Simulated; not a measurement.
**What DFT gives for Te₂W**

```
CELL_PARAMETERS angstrom
1.77096 3.06740 0.00000
-1.77096 3.06740 0.00000
0.00000 0.00000 14.06784
ATOMIC_POSITIONS crystal
W 0.33333 0.33333 0.25000
W 0.66667 0.66667 0.75000
Te 0.33333 0.33333 0.62100
Te 0.66667 0.66667 0.12100
Te 0.33333 0.33333 0.87900
Te 0.66667 0.66667 0.37900
```

Level: PBE, spin-orbit coupling; 420 eV; 8×8×2 Γ-centred mesh; gaussian occupations (width 0.011 eV); the program, fixed geometry.

The state carries no moments; the state need not be the lowest.

Q: Metal or insulator? Give the gap.

A: The gap is 0.71 eV, indirect (the least direct gap found is 0.74 eV).

Q: Is the cell too large or too small?

A: The pressure is 1.5 GPa (compression positive), so with the atoms held at these fractions the cell would first expand.

Q: What is the formation energy?

A: -0.03 eV an atom against the elements' usual phases (free molecules for gases, crystals otherwise, with no correction for O₂ or N₂), too near zero to call. Relaxing would lower it.

Q: Which element gives electrons and which takes them?

A: Bader charges in e: Te -0.32, W +0.64. In the mean W gives up most and Te takes most, against the order of Pauling's electronegativities.

Q: Which orbitals make up the band edges?

A: Within 0.7 eV of the edges, the states project mainly on W d (57 %) and Te p (36 %) below the gap and on W d (68 %) and Te p (24 %) above it.

Origin: a known structure type with other elements, at an estimated volume, so it need not be a known compound. Caveats: the SCF threshold is loose for a stress.

The run behind this (6 atoms in its input) took 4.4 min on 2 threads (processor not recorded). The program was a development build.
